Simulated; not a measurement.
**CdO (I-43m)**

All numbers below come from DFT PBE, scalar-relativistic, plane waves, PAW.

Settings: cutoff 420 eV, Γ-centred mesh 8×8×8 on the computed 8-atom cell, Gaussian smearing of 0.02 eV; no spin polarisation.

The structure is relaxed at this level of theory with its symmetry kept, and needn't be the ground state of this composition.

```cif
data_structure
_symmetry_space_group_name_H-M 'I-43m'
_symmetry_Int_Tables_number 217
_cell_length_a 6.9570
_cell_length_b 6.9570
_cell_length_c 6.9570
_cell_angle_alpha 90.000
_cell_angle_beta 90.000
_cell_angle_gamma 90.000
_cell_volume 336.72
loop_
_atom_site_label
_atom_site_type_symbol
_atom_site_symmetry_multiplicity
_atom_site_Wyckoff_symbol
_atom_site_fract_x
_atom_site_fract_y
_atom_site_fract_z
_atom_site_occupancy
Cd1 Cd 8 c 0.16775 0.16775 0.16775 1
O1 O 8 c 0.34241 0.34241 0.34241 1
```

| Quantity | Value |
| --- | --- |
| Space group | I-43m (No. 217) |
| Volume per atom | 21.05 Å³ |
| Formation energy from the elements' standard states (uncorrected) | -0.922 eV/atom |
| Kohn–Sham band gap | 0.51 eV |
| Orbital (Löwdin) character of the top 1 eV of the valence band | O 2p 86 %, Cd 4d 10 % |
| Orbital (Löwdin) character of the lowest 1 eV of the conduction band | Cd 5s 57 %, O 2p 25 %, O 2s 13 % |
| Bader charge by site (e) | Cd (4 in the cell) 1.14, O (4 in the cell) -1.14 |

The cell was found from a structure generator's guess, not taken from experiment. Kohn–Sham gaps at this level usually fall short of measured ones. Löwdin shares on free-atom orbitals overweight diffuse shells in the empty bands.

Wall times with 8 atoms in the input, where recorded: PBE cell relaxation, 25 s; PBE single point, 2.1 min. They ran on one thread of Intel Xeon 6975P-C (Granite Rapids). Launch command: `dft run input.yaml --threads 1 --pin off --max-ram 2560MiB --backend cpu --events-out ev --progress --plain --runs-dir out`. The times give a sense of scale, and aren't a controlled comparison. The hosts were shared, so the times are rough. The program was a development build.
